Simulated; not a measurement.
LuPO4 — ¹⁷⁵Lu NMR of the central transition

Cell: a COD entry (listed for 1173 K), its atoms then relaxed with PBE in this cell.

Space group I4_1/amd:1 (No. 141); a = 6.8249, c = 5.9932 Å.

| site | Wyckoff | site symmetry | x | y | z |
| --- | --- | --- | --- | --- | --- |
| Lu | 4a | -4m2 | 0.0000 | 0.5000 | 0.2500 |
| P | 4b | -4m2 | 0.0000 | 0.0000 | 0.5000 |
| O | 16h | .m. | 0.0000 | 0.1769 | 0.3372 |

One atom of each set is listed; the run and its k-mesh use a cell of 12 atoms with edges of 5.68, 5.68, 5.68 Å.

Method: Kohn–Sham DFT, r2SCAN, plane waves and PAW (field gradients read without the response of the frozen cores, which leaves them typically 4 to 6 % off), scalar-relativistic, 500 eV cutoff, Γ-centred 5×5×5 k-points, Fermi–Dirac smearing 0.02 eV.

¹⁷⁵Lu has I = 7/2 and Q = 3490 mb (Pyykkö 2018); at 23.5 T its Larmor frequency is ν₀ = 114.2 MHz (from the bare nuclear moment; shielding lowers the observed one by a per cent or two). Only the quadrupole interaction is simulated: positions count from each site's isotropic chemical shift, and shift anisotropy, dipolar and J coupling are left out.

(1) Simulate the second-order pattern (static powder, Gaussian broadening 200 kHz) of site Lu (8 O at 2.27–2.35 Å).

Answers

(1) The calculation gives C_Q = -270 MHz and η = 0.00, so ν_Q = 19.3 MHz and the centre of gravity lies at -14226 ppm (-1625 kHz).

| offset (kHz) | height |
| --- | --- |
| -5971.8 | 0 |
| -5726.4 | 1 |
| -5480.9 | 66 |
| -5235.4 | 100 |
| -4989.9 | 60 |
| -4744.5 | 48 |
| -4499.0 | 41 |
| -4253.5 | 36 |
| -4008.0 | 34 |
| -3762.6 | 32 |
| -3517.1 | 30 |
| -3271.6 | 28 |
| -3026.1 | 28 |
| -2780.7 | 26 |
| -2535.2 | 26 |
| -2289.7 | 25 |
| -2044.2 | 25 |
| -1798.8 | 24 |
| -1553.3 | 24 |
| -1307.8 | 24 |
| -1062.3 | 23 |
| -816.9 | 24 |
| -571.4 | 23 |
| -325.9 | 24 |
| -80.4 | 23 |
| 165.0 | 18 |
| 410.5 | 19 |
| 656.0 | 19 |
| 901.5 | 20 |
| 1146.9 | 21 |
| 1392.4 | 22 |
| 1637.9 | 24 |
| 1883.4 | 26 |
| 2128.8 | 29 |
| 2374.3 | 33 |
| 2619.8 | 42 |
| 2865.3 | 71 |
| 3110.7 | 47 |
| 3356.2 | 0 |
| 3601.7 | 0 |

An axis of threefold or higher order runs through Lu, so V_zz lies along it and η is zero.

With ν_Q/ν₀ up to 0.17, terms beyond second order are no longer negligible.

At this cell the principal stresses reach 5 GPa in size with r2SCAN, which can matter for small gradients. The largest force is 0.5 eV/Å, so the atoms aren't at the calculated equilibrium and relaxing them would move these values. Without spin–orbit coupling the gradients at and beside Lu can be off by some per cent, at some sites by more.

Time and hardware: the run behind this (12 atoms in its input) took 20 s on one thread of Intel Xeon Platinum 8488C (Sapphire Rapids). The command was `dft run input.yaml --threads 1 --pin off --max-ram 3072MiB --backend cpu --events-out ev --progress --plain --runs-dir out`. The host was shared, and the program was a development build.
